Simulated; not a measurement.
System: LaN (rock salt type), 2 atoms in the cell.

These are results of PBE, plane waves, PAW datasets (generated hard set) (development build), not measurements.

Cutoff 700 eV; k-mesh 8×8×8 Γ-centred; Fermi–Dirac smearing of 0.1 eV; no spin polarisation; no spin–orbit coupling.

```
La N
1.0
     0.00000    2.66000    2.66000
     2.66000    0.00000    2.66000
     2.66000    2.66000    0.00000
La N
1 1
Cartesian
  0.0000 0.0000 0.0000
  2.6600 2.6600 2.6600
```

(1) Would the cell expand or shrink if it were free to relax?

Answers

(1) The pressure is -0.71 GPa, so at these settings the cell is stretched and would shrink.

The stress includes the program's correction for the finite plane-wave basis.

The k-mesh is modest, so these values aren't fully converged in k.
